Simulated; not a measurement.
# Monolayer BAs (honeycomb type, a generated structure): what a tunnelling microscope would see

The task: relax monolayer BAs (honeycomb type, a generated structure) and compute the vacuum tail of its states by energy, as an STM tip samples it.

Computed with an electronic-structure code (DFT PBE+D3(BJ), scalar-relativistic, plane waves, PAW, unless a step's input says otherwise).

### 1 Starting point

The structure is trigonal, space group P3m1 (No. 156). The conventional cell has a = 3.445 Å, b = 3.445 Å, c = 20.406 Å, α = 90.00°, β = 90.00°, γ = 120.00°. B (site symmetry 3m) is surrounded by 3 As at 2.03 Å. As (site symmetry 3m) has 3 B at 2.03 Å as nearest neighbours.

As a file:

```cif
data_structure
_symmetry_space_group_name_H-M 'P3m1'
_symmetry_Int_Tables_number 156
_cell_length_a 3.4450
_cell_length_b 3.4450
_cell_length_c 20.4060
_cell_angle_alpha 90.000
_cell_angle_beta 90.000
_cell_angle_gamma 120.000
_cell_volume 209.74
loop_
_atom_site_label
_atom_site_type_symbol
_atom_site_symmetry_multiplicity
_atom_site_Wyckoff_symbol
_atom_site_fract_x
_atom_site_fract_y
_atom_site_fract_z
_atom_site_occupancy
B1 B 1 b 0.33333 0.66667 0.50995 1
As1 As 1 c 0.66667 0.33333 0.49005 1
```

Free-standing sheet.

### 2 Relaxing the sheet and its cell in the plane

input.yaml reads:

```yaml
crystal:
  lattice:
    - [3.44502424, 0.0, 0.0]
    - [-1.72251212, 2.98347851, 0.0]
    - [0.0, 0.0, 20.4059999161]
  atoms:
    - { symbol: B, position: [0.33333333, 0.66666667, 0.5099480525] }
    - { symbol: As, position: [0.66666667, 0.33333333, 0.4900519475] }
basis:
  ecutwfc: 420.0
  fft_grid_basis: typed
kpoints:
  mp_grid: { grid: [12, 12, 1] }
hamiltonian:
  xc: pbe
  dispersion: d3bj
  pseudopotentials: { kind: paw }
scf:
  occupations: { method: gaussian, width: 0.05 }
output:
  forces: true
  eigenvalues: true
  stress: true
efield:
  axis: 3
  dipole_correction: true
  ramp_width: 0.04
relax:
  adjacent_minimum: "off"
  f_tol: 0.02
  max_steps: 60
  cell: { fix: [c, alpha, beta], stress_tol: 0.05 }
```

On the command line:

```
$ dft run input.yaml --threads 1 --pin off --max-ram 2211MiB --backend cpu --events-out ev --progress --plain --runs-dir out
```

The program printed, cut to the lines that bear on the results:

```text
Warning: RAYON_NUM_THREADS=1 ignored (pool sized by the plan → 1); use --threads N
[...]
Pseudopotentials: kind: paw
Pseudopotential: B, paw, valence charge 3, recommended cutoff 420 eV (normal), B.paw
Pseudopotential: As, paw, valence charge 15, recommended cutoff 420 eV (normal), As.paw
Functional definition: PBE
[...]
Crystal: 2 atoms, lattice volume = 209.736 Å³
Basis set: ecut = 420 eV, 4065 PW (Γ), exchange–correlation on 48×48×288 points (8 copies of the dense FFT grid, shifted against one another)
Bands: 13, of which v1, the nominal top of the filled ones, is band 9 counted from 1 (8 counted from 0)
Symmetry: 6 space group operations
Space group: P3m1 (ITA 156), of the structure as read, at distance tolerance 5.9e-5 Å
k-points: 19 of 144 (time reversal used)
[...]
SCF iter   1: F=—  HF=-5011.422182 eV  |F-HF|=—  |Δ(HF+E_count)|=         —  Δρ=7.24e-4  dr2=2.37e-3  ethr=1.77e-3  p=-0.003 e·Å  D=-2.42e-3 V/Å  ΔV_dip=0.05 eV  dr2_dipole=2.55e-4  V_vac-E_F(+/−)=4.63/4.58 eV  ⟨swp⟩=6.5  Hψ=1611  notcnv=0
[...]
relax step   1: F+E_penalty+E_count = -5011.42283967 eV  Δ(F+E_penalty+E_count) = +0.000e0 eV  max|allowed force component| = 8.568e-1 eV/Å  Δτ_max = 0.0000 Å  P = -1.150 GPa  Ω = 209.736 Å³  fix = [c, alpha, beta]  reactions: c -0.266 GPa  (9 SCF iters, dr2 threshold 1.00e-7 eV, accepted)
[...]
SCF converged after 6 iterations
Free energy (F): -5011.605105 eV
[...]
E sigma→0 (E₀):  -5011.605105 eV
Fermi energy:    -2.393290 eV
Dipole field:    D = -0.000253 V/Å  (p = -0.000281 e·Å, saw-weighted, corrected)
Work function:   Φ+ = 4.5202 eV   Φ− = 4.5150 eV
Levels:          The Fermi level and band energies are counted from a zero that moves with the ramp; work functions are not
[...]
--- Forces (eV/Å), atoms counted from 1 ---
  atom   1  B      0.00000000    -0.00000000    -0.00737285
  atom   2  As    -0.00000000     0.00000000     0.00737277
[...]
--- Stress (GPa, compression-positive) ---
        0.040530       0.000000      -0.000000
        0.000000       0.040530      -0.000000
       -0.000000      -0.000000      -0.001026
  P = ⅓ Tr σ = 0.0267 GPa (0.267 kbar)
--- Band table (eV; the first three rows and the last of 19) ---
  k-point 0: bands = ["-38.2816", "-38.2688", "-38.2688", "-38.2459", "-38.2459", "-16.6402", "-6.7262", "-4.2951", "-4.2951", "0.8404", "1.1229", "1.8733", "2.0838"]
[...]
--- Relaxed structure (4 steps of the walk, 4 accepted, 1 SCFs on fresh bases) ---
  F+E_penalty+E_count = -5011.60510491 eV   max|allowed force component| = 7.373e-3 eV/Å   (the final SCF, on the basis selected at the relaxed cell)
  cell:  # Å, volume = 201.0971 Å³
    - [3.3733282431349325, 8.933707504326639e-34, -4.544988803971038e-81]
    - [-1.6866641215674663, 2.9213879538583805, -2.6046124564851547e-81]
    - [-2.692144805607747e-80, -3.3357787507541135e-80, 20.4059999161]
  atoms:
    - { symbol: B, position: [0.3333333333333334, 0.6666666666666667, 0.5001514387810926] }
    - { symbol: As, position: [0.6666666666666667, 0.33333333333333337, 0.4998485612189074] }
```

It took 25 s on 1 thread of Arm Neoverse V2, shared host; peak memory 0.39 GiB.

The steps of the relaxation:

```csv
step,E - E(step 1) (eV/cell),largest force component (eV/Å)
1,0.0000,0.8568
2,-0.1042,0.4652
3,-0.1670,0.1733
4,-0.1828,0.0072
5,-0.1823,0.0074
```

Step 1 is the start. Step 5 repeats the geometry before it on a plane-wave basis chosen anew for that cell, so its energy need not be comparable with the rows above.

|  | before | after | change |
| --- | --- | --- | --- |
| a (Å) | 3.445 | 3.373 | -2.1 % |
| b (Å) | 3.445 | 3.373 | -2.1 % |
| γ (°) | 120.00 | 120.00 | +0.0 % |
| thickness between outer atoms (Å) | 0.406 | 0.006 | -98.5 % |

The cell repeats along c, and a dipole correction in the vacuum removes the field between the copies.

Read from this run: gap on the mesh 0.75 eV.

### 3 The cell for the images

Clean surface before relaxation. Its planes from the bottom up:

```tsv
plane	atoms per cell	height over the lowest (Å)
1	BAs	0.00
```

### 4 Relaxing the atoms

input.yaml reads:

```yaml
crystal:
  lattice:
    - [3.3733282431, 0.0, 0.0]
    - [-1.6866641216, 2.9213879539, 0.0]
    - [0.0, 0.0, 20.0061805195]
  atoms:
    - { symbol: B, position: [0.3333333333, 0.6666666667, 0.5001544653] }
    - { symbol: As, position: [0.6666666667, 0.3333333333, 0.4998455347] }
basis:
  ecutwfc: 420.0
  fft_grid_basis: typed
kpoints:
  mp_grid: { grid: [9, 9, 1] }
hamiltonian:
  xc: pbe
  dispersion: d3bj
  pseudopotentials: { kind: paw }
scf:
  occupations: { method: gaussian, width: 0.05 }
output:
  forces: true
  eigenvalues: true
efield:
  axis: 3
  dipole_correction: true
  ramp_width: 0.04
relax:
  adjacent_minimum: "off"
  f_tol: 0.04
  max_steps: 40
```

On the command line:

```
$ dft run input.yaml --threads 1 --pin off --max-ram 2211MiB --backend cpu --events-out ev --progress --plain --runs-dir out
```

The program printed, cut to the lines that bear on the results:

```text
Warning: RAYON_NUM_THREADS=1 ignored (pool sized by the plan → 1); use --threads N
[...]
[... 4 set-up lines as earlier in the session ...]
[...]
Crystal: 2 atoms, lattice volume = 197.157 Å³
Basis set: ecut = 420 eV, 3907 PW (Γ), exchange–correlation on 48×48×270 points (8 copies of the dense FFT grid, shifted against one another)
Bands: 13, of which v1, the nominal top of the filled ones, is band 9 counted from 1 (8 counted from 0)
[... 1 set-up line as earlier in the session ...]
Space group: P3m1 (ITA 156), of the structure as read, at distance tolerance 5.8e-5 Å
k-points: 12 of 81 (time reversal used)
[...]
Free energy (F): -5011.603934 eV
[...]
E sigma→0 (E₀):  -5011.603934 eV
Fermi energy:    -2.351210 eV
Dipole field:    D = -0.000224 V/Å  (p = -0.000244 e·Å, saw-weighted, corrected)
Work function:   Φ+ = 4.5203 eV   Φ− = 4.5158 eV
Levels:          The Fermi level and band energies are counted from a zero that moves with the ramp; work functions are not
[...]
--- Forces (eV/Å), atoms counted from 1 ---
  atom   1  B      0.00000000    -0.00000000    -0.00733081
  atom   2  As     0.00000000    -0.00000000     0.00727021
[...]
--- Band table (eV; the first three rows and the last of 12) ---
  k-point 0: bands = ["-38.2359", "-38.2241", "-38.2241", "-38.2005", "-38.2005", "-16.5979", "-6.6840", "-4.2539", "-4.2539", "0.8828", "1.1648", "1.9228", "2.1257"]
[...]
--- Relaxed structure (2 steps of the walk, 2 accepted, 0 SCFs on fresh bases) ---
  F+E_penalty+E_count = -5011.60393409 eV   max|allowed force component| = 7.301e-3 eV/Å
  atoms:
    - { symbol: B, position: [0.3333333333333333, 0.6666666666666667, 0.5001544653] }
    - { symbol: As, position: [0.6666666666666666, 0.33333333333333337, 0.4998455347] }
```

It took 5.6 s on 1 thread of Arm Neoverse V2, shared host; peak memory 0.35 GiB.

The steps of the relaxation:

| step | E - E(step 1) (eV/cell) | largest force component (eV/Å) |
| --- | --- | --- |
| 1 | 0.0000 | 0.0073 |
| 2 | 0.0000 | 0.0073 |

Step 1 is the start.

This gives gap on the mesh 0.75 eV.

### 5 Densities by energy window

The windows are in eV from the zero of bias; a denser mesh resolves them.

Changes to input.yaml since step 4:

```diff
@@ -12,3 +12,3 @@
 kpoints:
-  mp_grid: { grid: [9, 9, 1] }
+  mp_grid: { grid: [36, 36, 1] }
 hamiltonian:
@@ -22,2 +22,16 @@
   eigenvalues: true
+  band_densities:
+    - { e_range: [-2.35, -1.55] }
+    - { e_range: [-1.55, -0.95] }
+    - { e_range: [-0.95, -0.6] }
+    - { e_range: [-0.6, 0.0] }
+    - { e_range: [0.0, 0.6] }
+    - { e_range: [0.6, 0.95] }
+    - { e_range: [0.95, 1.55] }
+    - { e_range: [1.55, 2.15] }
+  band_residual_tolerance: 1.0e-05
+  write_potential: true
+  elf: true
+  write_density: true
+  volumetric_format: npy
 efield:
@@ -26,5 +40,7 @@
   ramp_width: 0.04
-relax:
-  adjacent_minimum: "off"
-  f_tol: 0.04
-  max_steps: 40
+checkpoint:
+  read: start.run
+  write: ck
+  compress: false
+  write_wavefunctions: false
+  write_every: 100000
```

On the command line:

```
$ dft run input.yaml --threads 1 --pin off --max-ram 2211MiB --backend cpu --events-out ev --progress --plain --runs-dir out
```

The program printed, cut to the lines that bear on the results:

```text
Warning: RAYON_NUM_THREADS=1 ignored (pool sized by the plan → 1); use --threads N
[...]
[... 4 set-up lines as earlier in the session ...]
[...]
Crystal: 2 atoms, lattice volume = 197.157 Å³
Basis set: ecut = 420 eV, 3907 PW (Γ), exchange–correlation on 48×48×270 points (8 copies of the dense FFT grid, shifted against one another)
Bands: 13, of which v1, the nominal top of the filled ones, is band 9 counted from 1 (8 counted from 0)
[... 2 set-up lines as earlier in the session ...]
k-points: 127 of 1296 (time reversal used)
[...]
SCF iter   1: F=—  HF=-5011.605405 eV  |F-HF|=—  |Δ(HF+E_count)|=         —  Δρ=1.20e-4  dr2=3.94e-5  ethr=2.38e-7  p=-0.000 e·Å  D=-2.63e-4 V/Å  ΔV_dip=0.01 eV  dr2_dipole=7.37e-12  V_vac-E_F(+/−)=4.52/4.52 eV  ⟨swp⟩=3.2  Hψ=15431  notcnv=0
[...]
WARN: The output density's exchange-correlation potential varies sharply where the density is thin. Do not read a vacuum level from v_tot or v_xc, or from such a field of the output density. On a cell that repeats whose density bears no net charge and no dipole along the vacuum's axis use [...]
--- Forces (eV/Å), atoms counted from 1 ---
  atom   1  B      0.00000000    -0.00000000    -0.00747137
  atom   2  As     0.00000000     0.00000000     0.00739129
[...]
--- Band table (eV; the first three rows and the last of 127) ---
  k-point 0: bands = ["-38.2406", "-38.2274", "-38.2274", "-38.2048", "-38.2048", "-16.5978", "-6.6837", "-4.2523", "-4.2523", "0.8828", "1.1655", "1.9190", "2.1265"]
[...]
--- Band densities, each state counted as filled ---
  window                                       electrons  max residual (eV)  cut levels
  e_range: [-2.35, -1.55]                       0.614198             3.5e-9           0
  e_range: [-1.55, -0.95]                       0.384259             3.5e-9           0
  e_range: [-0.95, -0.6]                        0.111111            6.2e-10           0
  e_range: [-0.6, 0]                            0.030864             1.5e-9           0
  e_range: [0, 0.6]                             0.030864             1.5e-6           0
  e_range: [0.6, 0.95]                          0.138889             1.7e-6           0
  e_range: [0.95, 1.55]                         0.458333             1.6e-6           0
  e_range: [1.55, 2.15]                         0.268519             1.6e-6           0
```

Run time: 31 s. Hardware: 1 thread of Arm Neoverse V2, shared host; peak memory 0.59 GiB.

Read from this run: gap on the mesh 0.75 eV.

band_densities.tsv:

```
# window	n_electrons	max_residual_ev	n_cut_levels
# fermi_ev = -2.350711
# range_zeros_ev = -2.350711
# range_zeros_ev: from where a range's energies are measured, in spin up and in spin down where the run solves two channels
e_range_-2.35_-1.55	0.614198	3.505e-9	0
e_range_-1.55_-0.95	0.384259	3.490e-9	0
e_range_-0.95_-0.6	0.111111	6.185e-10	0
e_range_-0.6_0	0.030864	1.462e-9	0
e_range_0_0.6	0.030864	1.511e-6	0
e_range_0.6_0.95	0.138889	1.681e-6	0
e_range_0.95_1.55	0.458333	1.629e-6	0
e_range_1.55_2.15	0.268519	1.584e-6	0
```

### 6 STM images

Images follow the Tersoff–Hamann model: the current is the local density of the sample's states between the Fermi level and the bias, at the tip's centre. Zero bias lies in the gap, 0.38 eV above the top filled level.

Images at several biases, each described by its contrast.

```tsv
bias	height (Å)	bright/dark	brightest over
−2.35 V	2.5	7.9	top As atoms
−1.55 V	2.5	19	top As atoms
−0.95 V	2.5	42	top As atoms
+0.95 V	2.5	8.3	top B atoms
+1.55 V	2.5	2.2	top B atoms
+2.15 V	2.5	2.2	top B atoms
```

The slab has a gap of 0.75 eV on its k-mesh, so no current flows between −0.38 V and +0.38 V.

Constant-current image at a set point of 2.4 × 10⁻⁷ e/Å³, bias −0.95 V (filled states), over one surface cell. Columns run along a, rows up along b; exposed atoms at B (0.33, 0.67), As (0.67, 0.33).

Ten even steps from ' ' (0.00 pm) to '@' (88.76 pm):
```
..::--++****########****++--::..
----==++******##******++==----::
==++++++************++++++======
********************************
##********************##########
####**************####%%%%%%%%%%
%%####********####%%%%%%%%%%%%%%
%%##**********##%%%%@@@@@@@@@@%%
%%##********##%%%%@@@@@@@@@@@@%%
##****++****##%%@@@@@@@@@@@@@@%%
##**++++**##%%%%@@@@@@@@@@@@%%%%
**++==++**##%%%%@@@@@@@@@@%%%%##
==----==**##%%%%@@@@@@@@%%%%##**
--::--==**##%%%%@@@@@@%%%%##**==
....::==**##%%%%%%%%%%%%##**==::
  ..--==**####%%%%%%####**==--..
```

The brightest spots lie over the top As atoms; the darkest points are over hollow sites. The corrugation is 89 pm at a mean tip height of 4.5 Å.

Constant-current image at a set point of 3.3 × 10⁻⁵ e/Å³, bias +0.95 V (empty states), over one surface cell. Columns run along a, rows up along b; exposed atoms at B (0.33, 0.67), As (0.67, 0.33).

Ten even steps from '0' (0.00 pm) to '9' (69.09 pm):
```
0235678888765320
2356788988765321
3567899998765322
5678999998765434
6789999998765445
7889999988765456
7899999987655556
7889998876655566
7888888766555566
7777777665555566
6666666555555556
5555555555555555
3333444555555444
2222345566655432
0012456666665421
0023567777765320
```

The brightest spots lie over the top B atoms; the darkest points are over hollow sites. The corrugation is 69 pm at a mean tip height of 3.0 Å.

### 7 More from the same densities

Decay of the current with height.

Near 4 Å the plane average falls as exp(−3.17 z/Å), a factor of 24 per ångström, which gives an apparent barrier of 9.5 eV (0.952 eV Å² times the slope squared). The vacuum level lies 4.52 eV above zero bias. The apparent barrier is well above that, because the states in the window carry large momentum along the surface and so decay faster than zone-centre states.

### 8 Results

| quantity | value |
| --- | --- |
| vacuum level over zero bias, top face | 4.52 eV |
| gap of the slab on its mesh | 0.75 eV |
| corrugation at −0.95 V, tip 4.5 Å up | 89 pm |
| corrugation at +0.95 V, tip 3.0 Å up | 69 pm |

**Reading.** At −0.95 V the brightest spots lie over the top As atoms; the darkest points are over hollow sites. At +0.95 V the brightest spots lie over the top B atoms; the darkest points are over hollow sites. The model has an s-wave tip and no tip-sample forces.

These are semilocal Kohn-Sham gaps, which aren't the measured quantity. Such gaps usually fall short of the measured ones.
